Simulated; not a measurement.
B4SbAs3, ordered on the zincblende lattice (Amm2) with 8 atoms a cell at its r2SCAN geometry, run in a PAW code at 3 levels of theory. Non-magnetic throughout. Whether this structure exists isn't addressed.

The PBE+SOC input:
```yaml
crystal:
  lattice:
    - [3.4696091253, 0.0, 0.0]
    - [0.0, 3.4706725895, 4.9103215486]
    - [0.0, -3.4706725895, 4.9103215486]
  atoms:
    - { symbol: As, position: [0.0, 0.0016141667, 0.0016141667] }
    - { symbol: As, position: [0.5, 0.0022884997, 0.4973650542] }
    - { symbol: As, position: [0.5, 0.4973650542, 0.0022884997] }
    - { symbol: Sb, position: [0.0, 0.4992424519, 0.4992424519] }
    - { symbol: B, position: [0.5, 0.8758111544, 0.8758111544] }
    - { symbol: B, position: [0.0, 0.8899518867, 0.3696790775] }
    - { symbol: B, position: [0.0, 0.3696790775, 0.8899518867] }
    - { symbol: B, position: [0.5, 0.3640477088, 0.3640477088] }
kpoints:
  mp_grid: { grid: [8, 4, 4] }
  band_path:
    path:
      - [0.0, 0.0, 0.0]
      - [0.0, 0.5, 0.5]
      - [0.0, 0.6251043147, 0.3748956853]
      - [0.0, 0.3748956853, -0.3748956853]
      - [0.5, 0.0, 0.0]
      - [0.5, 0.3748956853, -0.3748956853]
      - [0.5, 0.6251043147, 0.3748956853]
      - [0.5, 0.5, 0.5]
      - [0.0, 0.5, 0.0]
      - [0.0, 0.197917, 0.197917]
    npoints: 1
hamiltonian:
  xc: pbe
scf:
  occupations: { method: fermi_dirac, width: 0.02 }
  n_extra_bands: 12
magnetization:
  noncollinear: true
  spin_orbit: true
output:
  forces: true
  stress: true
  eigenvalues: true
```

Main results, then, where recorded, the levels near the gap in eV from the Fermi energy (columns number the bands from 0), one row a point of the path (Γ, Y, C₀, Σ₀, Z, A₀, E₀, T, S, Γ–Y (0.40)):
```
Crystal: 8 atoms, lattice volume = 118.259 Å³
Symmetry: 4 space group operations + 4 with time reversal
Magnetic group: BNS 38.188 (UNI 286)
```
```
Basis set: ecut = 420 eV, 2309 PW (Γ)
Bands: 84, of which v1, the nominal top of the filled ones, is band 72 counted from 1 (71 counted from 0)
k-points: 35 of 128 (time reversal used)
Free energy (F): -21678.333794 eV
Fermi energy:    11.530952 eV
--- Forces (eV/Å), atoms counted from 1 ---
  atom   1  As      0.00000      0.00000    -0.02614
  atom   2  As      0.00000    -0.05067      0.00030
  atom   3  As      0.00000      0.05067      0.00030
  atom   4  Sb      0.00000      0.00000      0.03707
  atom   5  B       0.00000      0.00000    -0.01095
  atom   6  B       0.00000      0.01319      0.01148
  atom   7  B       0.00000    -0.01319      0.01148
  atom   8  B       0.00000      0.00000    -0.02356
--- Stress (GPa, compression-positive) ---
        1.735459       0.000000       0.000000
        0.000000       1.911403       0.000000
        0.000000       0.000000       1.940060
  P = ⅓ Tr σ = 1.8623 GPa (18.623 kbar)
```
```tsv
band_62	band_63	band_64	band_65	band_66	band_67	band_68	band_69	band_70	band_71	band_72	band_73	band_74	band_75	band_76	band_77
-2.427	-2.427	-2.134	-2.134	-0.761	-0.761	-0.517	-0.517	-0.402	-0.402	0.564	0.564	0.710	0.710	1.380	1.380
-3.497	-3.497	-3.195	-3.195	-2.903	-2.903	-2.874	-2.874	-1.928	-1.928	0.812	0.812	0.895	0.895	2.276	2.276
-3.488	-3.412	-3.367	-3.363	-3.136	-2.972	-2.852	-2.831	-1.510	-1.500	1.425	1.450	1.560	1.585	1.874	1.896
-3.488	-3.412	-3.367	-3.363	-3.136	-2.972	-2.852	-2.831	-1.510	-1.500	1.425	1.450	1.560	1.585	1.874	1.896
-5.656	-5.656	-5.551	-5.551	-5.323	-5.323	-2.880	-2.880	-2.216	-2.216	2.260	2.260	3.016	3.016	4.216	4.216
-4.571	-4.475	-3.777	-3.735	-3.125	-3.015	-2.747	-2.739	-2.592	-2.513	0.762	0.785	0.913	0.941	1.398	1.413
-4.571	-4.475	-3.777	-3.735	-3.125	-3.015	-2.747	-2.739	-2.592	-2.513	0.762	0.785	0.913	0.941	1.398	1.413
-4.414	-4.414	-2.785	-2.785	-2.461	-2.461	-2.266	-2.266	-1.961	-1.961	0.518	0.518	0.636	0.636	0.689	0.689
-3.632	-3.632	-2.124	-2.124	-1.984	-1.984	-1.525	-1.525	-1.227	-1.227	1.354	1.354	1.568	1.568	1.649	1.649
-2.802	-2.802	-2.291	-2.291	-1.640	-1.640	-1.363	-1.363	-1.112	-1.112	0.402	0.402	1.322	1.322	1.977	1.977
```

The PBE+SOC gap is indirect, 0.80 eV (Γ to Γ–Y (0.40 of the way from Γ)), below the direct gap of 0.97 eV at Γ.

HSE06. Against the first input these blocks differ (the band path and keys that only write files left aside):
```yaml
kpoints:
  mp_grid: { grid: [4, 4, 4] }
hamiltonian:
  xc: hse06
scf:
  occupations: { method: fixed }
  n_extra_bands: 6
```
(magnetization left out)

```
Basis set: ecut = 420 eV, 2309 PW (Γ)
Bands: 42, of which v1, the nominal top of the filled ones, is band 36 counted from 1 (35 counted from 0)
k-points: 21 of 64 (time reversal used)
Exchange kernel: α = 0.2500, screened, ω = 0.2079 Å⁻¹, Wigner–Seitz truncation, v(0) = 1036.0989 eV·Å³, q-mesh 4×4×4
hybrid outer 1: dexx = +2.016e-2 eV, tail = 1.45e-4 eV
hybrid outer 2: dexx = +1.234e-6 eV, tail = 4.83e-8 eV, Δε = 1.55e-3 eV, ΔF = 1.30e-3 eV/Å
Free energy (F): -21684.054762 eV
Fermi energy:    10.720105 eV
--- Forces (eV/Å), atoms counted from 1 ---
  atom   1  As      0.00000      0.00000    -0.02381
  atom   2  As      0.00000    -0.00567    -0.01231
  atom   3  As      0.00000      0.00567    -0.01231
  atom   4  Sb      0.00000      0.00000    -0.01974
  atom   5  B       0.00000      0.00000      0.01051
  atom   6  B       0.00000    -0.01463      0.01211
  atom   7  B       0.00000      0.01463      0.01211
  atom   8  B       0.00000      0.00000      0.03345
--- Stress (GPa, compression-positive) ---
       -0.535139       0.000000       0.000000
        0.000000      -1.471306       0.000000
        0.000000       0.000000      -1.556952
  P = ⅓ Tr σ = -1.1878 GPa (-11.878 kbar)
```
```tsv
band_31	band_32	band_33	band_34	band_35	band_36	band_37	band_38
-2.158	-1.875	-0.151	-0.120	0.000	1.616	1.832	2.634
-3.361	-2.972	-2.662	-2.646	-1.627	1.933	2.003	3.562
-3.227	-3.175	-2.774	-2.636	-1.153	2.608	2.748	3.092
-3.227	-3.175	-2.774	-2.636	-1.153	2.608	2.748	3.092
-5.682	-5.521	-5.360	-2.628	-1.910	3.535	4.282	5.548
-4.477	-3.564	-2.795	-2.495	-2.301	1.849	2.017	2.546
-4.477	-3.564	-2.795	-2.495	-2.301	1.849	2.017	2.546
-4.379	-2.514	-2.159	-1.947	-1.684	1.565	1.677	1.807
-3.489	-1.741	-1.712	-1.075	-0.887	2.523	2.754	2.932
-2.574	-2.014	-1.156	-0.968	-0.745	1.465	2.476	3.245
```

The HSE06 gap is indirect, 1.47 eV (Γ to Γ–Y (0.40 of the way from Γ)), below the direct gap of 1.62 eV at Γ. With the atoms held, the mean pressure is -1.2 GPa (compression positive). The stress of a hybrid is loosely converged here.

Question: In the first input these blocks are replaced (the band path and keys that only write files left aside):
```yaml
kpoints:
  mp_grid: { grid: [4, 4, 4] }
hamiltonian:
  xc: pbe0
scf:
  occupations: { method: fixed }
  n_extra_bands: 6
```
(magnetization left out)
What comes out?

Answer:
```
Basis set: ecut = 420 eV, 2309 PW (Γ)
Bands: 42, of which v1, the nominal top of the filled ones, is band 36 counted from 1 (35 counted from 0)
k-points: 21 of 64 (time reversal used)
hybrid outer 1: dexx = +2.850e-2 eV, tail = 1.83e-4 eV
hybrid outer 2: dexx = +3.869e-6 eV, tail = 9.03e-8 eV, Δε = 2.29e-3 eV, ΔF = 4.73e-3 eV/Å
hybrid outer 3: dexx = +8.091e-10 eV, tail = 6.65e-10 eV, Δε = 4.07e-5 eV, ΔF = 2.87e-5 eV/Å
Free energy (F): -21683.364292 eV
Fermi energy:    10.385789 eV
--- Forces (eV/Å), atoms counted from 1 ---
  atom   1  As      0.00000      0.00000    -0.02225
  atom   2  As      0.00000    -0.00443    -0.01172
  atom   3  As      0.00000      0.00443    -0.01172
  atom   4  Sb      0.00000      0.00000    -0.02141
  atom   5  B       0.00000      0.00000      0.00936
  atom   6  B       0.00000    -0.01704      0.01007
  atom   7  B       0.00000      0.01704      0.01007
  atom   8  B       0.00000      0.00000      0.03761
--- Stress (GPa, compression-positive) ---
       -0.668592       0.000000       0.000000
        0.000000      -1.578426       0.000000
        0.000000       0.000000      -1.660016
  P = ⅓ Tr σ = -1.3023 GPa (-13.023 kbar)
```
```tsv
band_31	band_32	band_33	band_34	band_35	band_36	band_37	band_38
-2.177	-1.905	-0.139	-0.106	0.000	2.304	2.515	3.316
-3.396	-3.017	-2.694	-2.684	-1.663	2.610	2.674	4.263
-3.272	-3.216	-2.814	-2.678	-1.180	3.298	3.434	3.787
-3.272	-3.216	-2.814	-2.678	-1.180	3.298	3.434	3.787
-5.756	-5.600	-5.436	-2.655	-1.934	4.225	4.971	6.268
-4.522	-3.604	-2.831	-2.520	-2.324	2.530	2.698	3.234
-4.522	-3.604	-2.831	-2.520	-2.324	2.530	2.698	3.234
-4.420	-2.537	-2.181	-1.967	-1.702	2.247	2.359	2.484
-3.537	-1.767	-1.724	-1.084	-0.908	3.218	3.447	3.613
-2.610	-2.046	-1.160	-0.965	-0.762	2.146	3.165	3.924
```
PBE0 gives an indirect gap of 2.15 eV, from Γ to Γ–Y (0.40 of the way from Γ); the least direct gap is 2.30 eV at Γ. The mean pressure at these positions is -1.3 GPa, compression counted positive. The stress of a hybrid is loosely converged here.

The hybrids run on coarser meshes, which limits their stresses and small splittings of levels.

Totals of different functionals, or with and without spin-orbit coupling, can't be compared.

Only the levels marked +SOC include spin-orbit coupling.

The meshes of the hybrids are coarse, so their gaps aren't converged to the digits shown.

Timing: 6 timed runs behind this (inputs of 8 atoms) took 15 s to 4.3 min of wall time each (median 50 s), on 4 threads of AMD EPYC (Zen 3). For example: PBE band structure, 15 s; r2SCAN relaxation, 45 s; PBE relaxation, 51 s; PBE0 single point, 4.1 min; HSE06 single point, 4.3 min. Launch command: `dft run input.yaml --threads 4 --pin off --max-ram 6451MiB --backend cpu --events-out ev --progress --plain --runs-dir out`. Each time covers all that its run computed. The hosts were shared with other jobs. The program was a development build.
